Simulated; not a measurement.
Free-standing sheet of TiSO (a trial structure of the 1H type), cell area 8.184 Å²:

```
Ti O S
1.0
     3.07413    0.00000    0.00000
    -1.53706    2.66227    0.00000
     0.00000    0.00000   32.00000
Ti O S
1 1 1
Direct
  0.00000 0.00000 0.50809
  0.33333 0.66667 0.53658
  0.33333 0.66667 0.45533
```

The calculation used DFT PBE+D3(BJ), scalar-relativistic, plane waves, PAW. Cutoff 420 eV; k points 12×12×1 on the computed 3-atom cell (Γ-centred); Gaussian smearing, width 0.02 eV; no spin polarisation. No periodic images along c.

In an external field along +c, atoms held, its energy changes by -9.152 meV a cell at +0.2 V/Å and by 1.611 meV at −0.2 V/Å.

Q: What dipole and polarisability along c does the sheet have?

A: ΔE = −pF − αF²/2. The odd part gives p = −[ΔE(+F) − ΔE(−F)]/(2F) = 0.0269 e·Å a cell (0.129 D; the two faces differ). The even part gives α = −[ΔE(+F) + ΔE(−F)]/F² = 0.1885 e·Å²/V.

Q: What thickness does that polarisability stand for?

A: α/(ε0·A) = 0.1885 × 180.95/8.184 = 4.17 Å. For a slab of thickness t and dielectric constant ε this equals t(1 − 1/ε), so it is the thickness over which the sheet would screen the field wholly.

Q: Predict the energy change at +0.35 V/Å.

A: −p·0.35 − α·0.35²/2 = -20.96 meV; the calculation gives -20.97 meV, so the response is still linear.

Wall-clock times with 3 atoms in the input: PBE+D3(BJ) single point (3 runs), 10 s each; PBE+D3(BJ) cell relaxation, 13 s. They ran on 2 threads (processor not recorded). Launch command: `dft run input.yaml --threads 2 --pin off --max-ram 6144MiB --backend cpu --events-out ev --progress --plain --runs-dir out`. This isn't a like-for-like benchmark. The program was a development build.
